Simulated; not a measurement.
## Two states of MnRh

```
CELL_PARAMETERS angstrom
3.09869 -0.03277 0.01041
-0.03277 3.07159 -0.04413
0.01041 -0.04413 3.01283
ATOMIC_POSITIONS crystal
Rh 0.56183 0.46203 0.54259
Mn 0.02344 0.96951 0.04341
```

The numbers come from plane-wave PAW DFT: r2SCAN, 500 eV, 6×6×6 (shifted by 0, 0.5, 0 steps) k points, fermi-dirac occupations (width 0.1 eV). Nothing was relaxed.

State A: Rh1 up, Mn2 up (collinear spin). State B: no moments (no spin polarisation).

Problem. Which state is lower, and how do they differ?

Solution. State A is lower by 1225.8 meV an atom at zero smearing; in free energy at this smearing B lies +1190.5 meV an atom from A.

```csv
state,free energy (meV/atom),largest moment in a small sphere (μB),net moment (μB/cell),gap on mesh (eV),pressure (GPa),largest force (eV/Å)
A,0.0,3.77,4.29,metal,-4.1,0.73
B,1190.5,0.00,0.00,metal,-26.0,0.06
```

Origin: a strained cell with displaced atoms, so it need not be a known compound. Caveats: the k mesh is coarse if the cell is a metal; atoms or cell far from equilibrium.

Run times: of two timed runs behind this (inputs of 2 atoms), the shorter took 22 s of wall time and the longer 31 s, on one thread (processor not recorded). The program was a development build.
